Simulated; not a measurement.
What DFT gives for H

```xyz
8
Lattice="3.8105 -0.0014 0.0017 -0.0014 3.8070 0.0044 0.0017 0.0044 3.8049" Properties=species:S:1:pos:R:3 pbc="T T T"
H     0.0555    0.0166    3.8027
H     1.8966    1.7639    2.0075
H     3.8057    1.9695    0.9698
H     0.1526    1.8311    2.7994
H     0.8009    0.0872    1.8688
H     2.7664    0.0416    1.9697
H     2.0119    2.8330    3.7885
H     1.9369    0.9857    3.6772
```

The numbers come from plane-wave PAW DFT: r2SCAN, no spin polarisation, 500 eV, 5×5×5 (shifted by 0.5, 0.5, 0 steps) k points, fermi-dirac occupations (width 0.1 eV). Nothing was relaxed.

Task: Metal or insulator?

Result: It is a metal, with about 1.3 states/eV a cell as the mean within 0.25 eV of the Fermi level, mostly H s (98 %).

Task: What do density and ELF say about some of the short contacts?

Result: H–H at 1.84 Å: least valence density 0.17 e/Å³ and ELF 0.49 there. These are pseudo-fields; inside the PAW spheres they differ from the all-electron ones.

Task: Is the cell too large or too small?

Result: The pressure is -22.0 GPa (compression positive), so with the atoms held at these fractions the cell would first shrink; the forces are large, so a full relaxation may end otherwise. The principal stresses -24.9, -21.0, -20.1 GPa differ, so its shape would change too.

Task: Where is the largest force?

Result: The largest is on H2: 0.88 eV/Å, components (-0.18, -0.62, 0.59). It makes 25° with the line to a nearest neighbour, H8 at 1.84 Å, pointing towards it.

Origin: a known structure type with other elements, at an estimated volume, so it need not be a known compound. Caveats: the k mesh is coarse if the cell is a metal; atoms or cell far from equilibrium.

The run behind this (8 atoms in its input, 3 SCF iterations) took 28 s of wall time on one thread (processor not recorded). The program was a development build.
